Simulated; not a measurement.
Computed with an electronic-structure code, DFT PBE, scalar-relativistic, plane waves, PAW. Settings: cutoff 420 eV, Γ-centred meshes spaced at most about 0.3 Å⁻¹, and about 0.25 Å⁻¹ or finer for metals (2π included), Gaussian smearing. No spin polarisation in the final relaxations.

Temperature and zero-point effects are left out.

Two forms of Al₂Cl were relaxed alike.

A.

Space group P-3m1 (No. 164). a = 3.116 Å, b = 3.116 Å, c = 6.599 Å, α = 90.00°, β = 90.00°, γ = 120.00°
```csv
atom,site,symmetry,x,y,z
Al,2d,3m.,0.6667,0.3333,0.3259
Cl,1a,-3m.,0.0000,0.0000,0.0000
```

B.

Space group Pn-3m:1 (No. 224). a = 6.117 Å, b = 6.117 Å, c = 6.117 Å, α = 90.00°, β = 90.00°, γ = 90.00°
```csv
atom,site,symmetry,x,y,z
Al,4c,.-3m,0.2500,0.2500,0.7500
Cl,2a,-43m,0.0000,0.0000,0.0000
```

Task: Which form is favoured at zero pressure, and by what margin per atom?

Result: A is lower, by 0.75 eV/atom. A has the anti-cadmium iodide type, space group P-3m1 (No. 164), 18.5 Å³/atom and no gap on its mesh; B has the cuprite type, space group Pn-3m (No. 224), 38.1 Å³/atom and no gap. Counting Cl atoms around Al (those within 1.25 times the shortest such distance or 1.15 times the sum of covalent radii; the shortest distance is added where it is long for a bond), A has Al 3 from 2.8 Å and B has Al 2 from 2.6 Å. The denser one is the lower, and pressure would at first widen the difference. Both come from invented guesses.

In P-3m1 an odd number of electrons in the primitive cell allows no gap without spin; a larger cell or a magnetic state could open one. A magnetic state wasn't ruled out in cells without spin, among them Pn-3m. Cells relaxed within their symmetry can be saddle points.

Of two of the runs behind this (PBE cell relaxation; inputs of 3 to 6 atoms), the shorter took 26 s of wall time and the longer 46 s, on one thread of Intel Xeon at 2.7 GHz. Launch command: `dft run input.yaml --threads 1 --pin off --max-ram 2560MiB --backend cpu --events-out ev --progress --plain --runs-dir out`. The hosts were shared, and the program was a development build.
